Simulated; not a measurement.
**Equation of state of scandium, fcc**

All numbers below come from DFT, PBE, plane waves (420 eV) with PAW, scalar-relativistic.

The cell is scaled uniformly from the relaxed one, with fractional coordinates and shape fixed. Energies are extrapolated to zero smearing, pressures are those at the given smearing. Magnetic state: spin not included.

| V (Å³/atom) | E − E₀ (meV/atom) | P (GPa) |
| --- | --- | --- |
| 21.781 | 62.8 | 7.96 |
| 22.771 | 25.3 | 4.87 |
| 23.762 | 5.3 | 2.25 |
| 24.752 | 0.1 | 0.03 |
| 25.742 | 7.3 | -1.85 |
| 26.732 | 25.1 | -3.45 |
| 27.722 | 51.9 | -4.80 |

(1) Fit a third-order Birch-Murnaghan equation.

Answers

(1) V₀ = 24.65 Å³/atom, B₀ = 51 GPa, B₀′ = 3.1.

Run times: 7 timed runs behind this (PBE equation of state) took 2.1 to 3.5 s of wall time each (median 2.4 s), on one thread of Intel Xeon Platinum 8259CL (Skylake/Cascade Lake). Shared hosts; development build.
